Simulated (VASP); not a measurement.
# FePt: kinetic-energy density

FePt, P4/mmm (no. 123), 2 atoms in the cell. PBE; PAW potentials Pt, Fe (PBE set).

## Input

INCAR:
```
ALGO = Normal ; EDIFF = 1E-7
ENCUT = 520 ; ISIF = 2
ISMEAR = 1 ; ISPIN = 2
LASPH = T ; LCHARG = T
LMAXMIX = 4 ; LORBIT = 11
LREAL = F ; LTAU = T
LWAVE = F ; MAGMOM = 0 3
NELM = 100 ; PREC = Accurate
SIGMA = 0.1
```

KPOINTS:
```
k-points
0
Gamma
  8 8 6
```

POSCAR:
```
FePt
1.0
    2.7235000000      0.0000000000      0.0000000000
    0.0000000000      2.7235000000      0.0000000000
    0.0000000000      0.0000000000      3.7200000000
Pt Fe
1 1
Direct
    0.5000000000      0.5000000000      0.5000000000
    0.0000000000      0.0000000000      0.0000000000
```

Commands:
```
cat potpaw_PBE.64/Pt/POTCAR potpaw_PBE.64/Fe/POTCAR > POTCAR
mpirun -np 1 vasp_std > vasp.out
```

## Result

- Kinetic energy of the pseudo orbitals (eV): 190.85

VASP 6.6.1 took 30 s on 1 core (Intel Xeon Platinum 8488C (Sapphire Rapids)), a shared host.
